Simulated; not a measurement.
TePt:

```xyz
2
Lattice="0.0000 3.2450 3.2450 3.2450 0.0000 3.2450 3.2450 3.2450 0.0000" Properties=species:S:1:pos:R:3 pbc="T T T"
Pt    0.0000    0.0000    0.0000
Te    1.6225    1.6225    1.6225
```

Measurements of this composition are mostly on another form, of space group No. 166.

* Program: an electronic-structure code
* Task: relaxation of cell and atoms
* Functional: HF
* Potentials or basis: built-in PAW
* Cutoff: 420 eV (not typed: the program's choice for these potentials)
* k mesh: 4 × 4 × 4
* Occupations: fermi-dirac, width 0.05 eV
* Spin: no spin polarisation

At the start: volume 34.17 Å³/atom.

Question: Where does the relaxation end?

Answer: It ends after 8 steps and the volume is 27.68 Å³/atom (-19.0 %); space group F-43m (No. 216, to 0.05 Å).

The path:
```tsv
step	energy change (eV)	largest force (eV/Å)	volume (Å³)
1	0.0000	0.0000	68.34
2	-0.4962	0.0000	58.83
3	-0.5290	0.0000	53.35
4	-0.5499	0.0000	55.67
5	-0.5505	0.0000	55.40
6	-0.5450	0.0000	55.40
7	-0.5450	0.0000	55.35
8	-0.5449	0.0000	55.35
```

Final structure:
```xyz
2
Lattice="0.0000 3.0249 3.0249 3.0249 0.0000 3.0249 3.0249 3.0249 0.0000" Properties=species:S:1:pos:R:3 pbc="T T T"
Pt    0.0000    0.0000    0.0000
Te    1.5124    1.5124    1.5124
```

Caveat: the k mesh is coarse (spacing up to 0.42 Å⁻¹), so the values aren't converged, least of all with exact exchange; the volume moved by over 15 %; the plane-wave basis is chosen anew once the cell has moved, so the energies of steps on either side of that aren't comparable; the PAW data sets come from PBE, with cores solved anew for the run's functional, which leaves a small shift of forces and pressure.

Time and hardware: the HF cell relaxation behind this (2 atoms in its input) took 3 min of wall time on one NVIDIA H100 GPU, with 2 threads of AMD EPYC 7R13 (Zen 3). The host was shared with other jobs. The program was a development build.
